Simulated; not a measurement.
# CrN: relaxation of cell and atoms with r2SCAN+U

The system is CrN.

```xyz
2
Lattice="2.5087 0.0000 0.0000 0.0000 2.5087 0.0000 0.0000 0.0000 2.5087" Properties=species:S:1:pos:R:3 pbc="T T T"
Cr    1.2543    1.2543    1.2543
N     0.0000    0.0000    0.0000
```

The cell was built by a generator and needn't be a form met in nature.

| Item | Value |
| --- | --- |
| Program | unnamed code |
| Task | relaxation of cell and atoms |
| Functional | r2SCAN |
| Potentials or basis | built-in PAW |
| Cutoff | 500 eV (not typed: the program's choice for these potentials) |
| k mesh | 11 × 11 × 11 |
| Occupations | fermi-dirac, width 0.05 eV |
| Spin | collinear spin, ferromagnetic start |
| Starting moments | [3.0, 0.0] μB |
| Hubbard terms | Cr d U = 1 eV |
| Hubbard projectors | ortho-atomic (the default) |
| Double counting | fll (the default) |

```yaml
Relaxed_volume: 7.91 Å³/atom
Relaxed_cell: a = 2.510 Å, b = 2.510 Å, c = 2.510 Å, α = 90.00°, β = 90.00°, γ = 90.00°
Space_group_after_relaxing_to_0.05_Å: Pm-3m (No. 221)
Energy_gained_by_relaxing: 0.0 meV/atom
Ionic_steps: 5
Pressure_after_relaxing: 0.0 GPa
Band_gap_on_the_k_mesh: none (metal or under the smearing width)
Net_moment: 1.19 μB per cell
Absolute_moment: 1.95 μB per cell
Site_moments: Cr +1.40; N -0.37 μB
```

Final structure:
```
CELL_PARAMETERS angstrom
2.50999 0.00000 0.00000
0.00000 2.50999 0.00000
0.00000 0.00000 2.50999
ATOMIC_POSITIONS crystal
Cr 0.50000 0.50000 0.50000
N 0.00000 0.00000 0.00000
```

Levels at points of the mesh, in eV from the Fermi level:
Spin up:
| k point | band 8 | band 9 | band 10 | band 11 | band 12 | band 13 |
| --- | --- | --- | --- | --- | --- | --- |
| (0.00, 0.00, 0.00) | -0.86 | -0.86 | -0.86 | 0.05 | 0.05 | 0.05 |
Spin down:
```tsv
k point	band 5	band 6	band 7	band 8	band 9	band 10	band 11	band 12	band 13	band 14
(0.00, 0.00, 0.00)	-19.33	-2.90	-2.90	-1.62	-1.62	-1.62	3.00	3.00	3.00	8.23
```

Eigenvalues of the final occupation matrices:
```
  site  spin  trace               eigenvalues
site 1     1   3.23  0.63 0.63 0.63 0.67 0.67
site 1     2   1.65  0.21 0.21 0.21 0.51 0.51
```

Wall time 2.2 min on 2 threads of Arm Neoverse V2, on a shared host, peak memory 0.95 GiB.

Caveat: the magnetic or orbital state may not be the lowest; the plane-wave basis is chosen anew once the cell has moved, so the energies of steps on either side of that aren't comparable; a cell with one magnetic atom can't hold antiferromagnetic order, which such compounds often take; the PAW data sets come from PBE, with cores solved anew for the run's functional, which leaves a small shift of forces and pressure. The state reached can hang on the start; a lower one may exist.
